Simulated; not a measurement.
# Na₃Fe: from a trial structure to a relaxed crystal

Theory: DFT PBE, scalar-relativistic, plane waves, PAW. Cutoff 420 eV, Γ-centred k mesh, Gaussian smearing, collinear spin, first started from parallel moments.

Na₃Fe was placed on the ReO3 structure type (Pm-3m, No. 221), with Fe in place of Re, Na in place of O, at a guessed volume.

```
Na Fe
1.0
     4.51843    0.00000    0.00000
     0.00000    4.51843    0.00000
     0.00000    0.00000    4.51843
Na Fe
3 1
Direct
  0.50000 0.00000 0.00000
  0.00000 0.50000 0.00000
  0.00000 0.00000 0.50000
  0.00000 0.00000 0.00000
```

Cell and atoms relax at zero pressure; the relaxation can't lower the symmetry of the start. After a coarse first stage the cell is made exact in the group found at 0.06 Å.

Energies over the elements count from the elements' standard structures at the same level, with no empirical corrections.

Problem. What does it relax into?

Solution. It keeps Pm-3m (No. 221). The result has the ReO3 structure. Conventional cell: a = 5.920 Å. Na is coordinated by 2 Fe at 2.96 Å; around Fe lie 6 Na at 2.96 Å.

```xyz
4
Lattice="5.9197 0.0000 0.0000 0.0000 5.9197 0.0000 0.0000 0.0000 5.9197" Properties=species:S:1:pos:R:3 pbc="T T T"
Na    2.9598    0.0000    0.0000
Na    0.0000    2.9598    0.0000
Na    0.0000    0.0000    2.9598
Fe    0.0000    0.0000    0.0000
```

Problem. What are its volume, energy, gap and moment?

Solution. The volume per atom is 51.86 Å³. The density is 1.00 g/cm³, the energy over the elements is 0.95 eV/atom and the gap on the 8×8×8 mesh is 0 eV (a metal). The net moment per atom is 0.85 μB. The largest site moment is 3.02 μB.

The final run used a 8×8×8 mesh on its 4-atom cell and 0.10 eV smearing. For metals, differences of a few meV/atom aren't resolved. A structure relaxed within its symmetry needn't be a true minimum. The steps took about 4 core-minutes in all.